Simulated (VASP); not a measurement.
# PbSe: energy along a vibration (SMASS = -2)

PbSe, P4mm (no. 99), 2 atoms in the cell. LDA, energy along a line of displacements; PAW potentials Pb_d, Se (LDA set).

Mode: optical mode at Gamma along x; Step along the mode (Å): 0.01.

## Input

INCAR:
```
GGA = CA
PREC = Accurate
ENCUT = 360
EDIFF = 1E-8
ALGO = Normal
LREAL = F
LASPH = T
ISMEAR = 0
SIGMA = 0.03
ISYM = 0
LWAVE = F
LCHARG = F
IBRION = 0
SMASS = -2
POTIM = 1
NSW = 9
NELMIN = 4
KPAR = 2
```

KPOINTS:
```
Automatic mesh
0
Gamma
  6 6 6
  0 0 0
```

POSCAR:
```
PbSe
1.0
    3.7843220000      0.0000000000      0.0000000000
    0.0000000000      3.7843220000      0.0000000000
    0.0000000000      0.0000000000      3.7843220000
Pb Se
1 1
Direct
   -0.0029168489      0.0000000000      0.0000000000
    0.5076530762      0.5000000000      0.5000000000

    0.0027595738   0.0000000000   0.0000000000
   -0.0072404262   0.0000000000   0.0000000000
```

Commands:
```
cat potpaw_LDA.64/Pb_d/POTCAR potpaw_LDA.64/Se/POTCAR > POTCAR
mpirun -np 2 vasp_std > vasp.out
```

## Result

- Harmonic frequency (THz, negative if unstable): -2.35
- Force constant (eV/Å²): -1.29
- Cubic term (eV/Å³): 0.0
- Quartic term (eV/Å⁴): -15

Energy along the mode:

| Displacement (Å) | Energy (meV) |
|---|---|
| -0.040 | 0.000 |
| -0.030 | 0.478 |
| -0.020 | 0.811 |
| -0.010 | 1.006 |
| 0.000 | 1.071 |
| 0.010 | 1.006 |
| 0.020 | 0.811 |
| 0.030 | 0.478 |
| 0.040 | 0.000 |

OSZICAR:
```
N       E                     dE             d eps       ncg     rms          rms(c)
DAV:   1     0.136463770662E+03    0.13646E+03   -0.79728E+03  3180   0.113E+03
DAV:   2     0.825435744982E+00   -0.13564E+03   -0.13294E+03  3358   0.313E+02
DAV:   3    -0.919672696378E+01   -0.10022E+02   -0.97004E+01  4132   0.905E+01
DAV:   4    -0.938971883191E+01   -0.19299E+00   -0.19289E+00  3534   0.151E+01
DAV:   5    -0.939575965805E+01   -0.60408E-02   -0.60407E-02  4320   0.248E+00    0.288E+00
DAV:   6    -0.897653665436E+01    0.41922E+00   -0.11736E+00  4700   0.843E+00    0.157E+00
DAV:   7    -0.896939786446E+01    0.71388E-02   -0.78994E-02  3402   0.157E+00    0.850E-01
DAV:   8    -0.896637035523E+01    0.30275E-02   -0.17573E-02  3580   0.124E+00    0.172E-01
DAV:   9    -0.896521097794E+01    0.11594E-02   -0.11208E-02  4692   0.759E-01    0.124E-01
DAV:  10    -0.896605465936E+01   -0.84368E-03   -0.92209E-03  4658   0.636E-01    0.153E-01
DAV:  11    -0.896478368424E+01    0.12710E-02   -0.21108E-03  4552   0.329E-01    0.396E-02
DAV:  12    -0.896472967930E+01    0.54005E-04   -0.27895E-04  3270   0.916E-02    0.392E-03
[... left out ...]
      7 T=  2292. E= -.86676440E+01 F= -.89639202E+01 E0= -.89632222E+01  EK= 0.29628E+00 SP= 0.00E+00 SK= 0.00E+00
      8 T=  2292. E= -.86679770E+01 F= -.89642532E+01 E0= -.89635653E+01  EK= 0.29628E+00 SP= 0.00E+00 SK= 0.00E+00
[... last step whole ...]
       N       E                     dE             d eps       ncg     rms          rms(c)
DAV:   1    -0.896473123283E+01   -0.47800E-03   -0.77052E-03  1956   0.520E-01    0.122E-03
DAV:   2    -0.896473121318E+01    0.19651E-07   -0.78485E-08  3000   0.143E-03    0.727E-04
DAV:   3    -0.896473121230E+01    0.87857E-09   -0.14824E-09  1732   0.373E-04    0.239E-04
DAV:   4    -0.896473121279E+01   -0.48658E-09   -0.34057E-10  1628   0.216E-04
      9 T=  2292. E= -.86684550E+01 F= -.89647312E+01 E0= -.89640639E+01  EK= 0.29628E+00 SP= 0.00E+00 SK= 0.00E+00
```

Limits: NELMIN = 4 forces that many electronic steps, so a loose EDIFF looks better here than it is.

VASP 6.6.1 took 19 s on 2 cores (Intel Xeon 6975P-C (Granite Rapids)), a shared host.
